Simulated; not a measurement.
**Surface calculation: CsCl MgPd (110), 3 layers**

The slab is cut from the CsCl crystal, which needn't be the stable phase, as relaxed on PAW files (16.19 Å³/atom), with 16 Å of vacuum and a dipole correction:

```yaml
crystal:
  lattice:
    - [3.18727, 0.00000, 0.00000]
    - [0.00000, 4.50748, 0.00000]
    - [0.00000, 0.00000, 20.50750]
  atoms:
    - { symbol: Mg, position: [0.75000, 0.25000, 0.39010] }
    - { symbol: Pd, position: [0.25000, 0.75000, 0.39010] }
    - { symbol: Mg, position: [0.75000, 0.75000, 0.50000] }
    - { symbol: Pd, position: [0.25000, 0.25000, 0.50000] }
    - { symbol: Mg, position: [0.75000, 0.25000, 0.60990] }
    - { symbol: Pd, position: [0.25000, 0.75000, 0.60990] }
```

All numbers are PBE results (scalar-relativistic) from the program, with a Γ-centred 10×7×1 k mesh, Fermi–Dirac smearing of 0.1 eV, no spin polarisation. Methods: LAPW: all electrons, basis error target 1 meV/atom; PAW: frozen-core files, cutoff 420 eV.

The bulk energy comes from a cell in the slab's orientation on a 10×7×7 mesh. The surface energy is (E(slab) − N·E(bulk))/2A at zero smearing, the mean of both faces; thin slabs carry quantum-size effects.

Q: As cut, the LAPW slab lies 2.043 eV above 6 atoms of bulk. What surface energy is that?

A: Over two faces of 14.37 Å² it is 71.1 meV/Å², and times 16.02 J/m² per eV/Å² that gives γ = 1.139 J/m².

```
method  γ as cut (J/m²)  γ relaxed (J/m²)  Φ as cut (eV)  Φ relaxed (eV)
  LAPW            1.139                 ?           4.25               ?
```

Q: What belongs in the row "LAPW", column "Φ relaxed (eV)"?

A: 4.09.

Q: Fill in "γ relaxed (J/m²)" for the row "LAPW".

A: 1.096.

Q: How do the spacings between the planes relax?

A: From the bottom face up: d12 -1.5 % of 2.254 Å, d23 -1.5 % of 2.254 Å. The outer plane rumples by 0.192 Å.

Q: A 1s core hole is made on one atom of each kind in every 1×1 cell (PAW hole dataset, neutral cell, valence without spin). What does it cost by layer?

A: layer 1 1300.92 eV, layer 2 1300.42 eV. Shifts between layers mean more than the absolute values, and a whole layer of holes screens otherwise than one hole.

Timing: 7 timed runs behind this (inputs of 4 to 6 atoms) took 3.2 s to 3.1 min of wall time each (median 49 s), on 2 threads of Arm Neoverse V1. Launch command: `dft run input.yaml --threads 2 --pin off --max-ram 5120MiB --backend cpu --events-out ev --progress --plain --runs-dir out`. The hosts were shared, so the times are rough. The program was a development build.
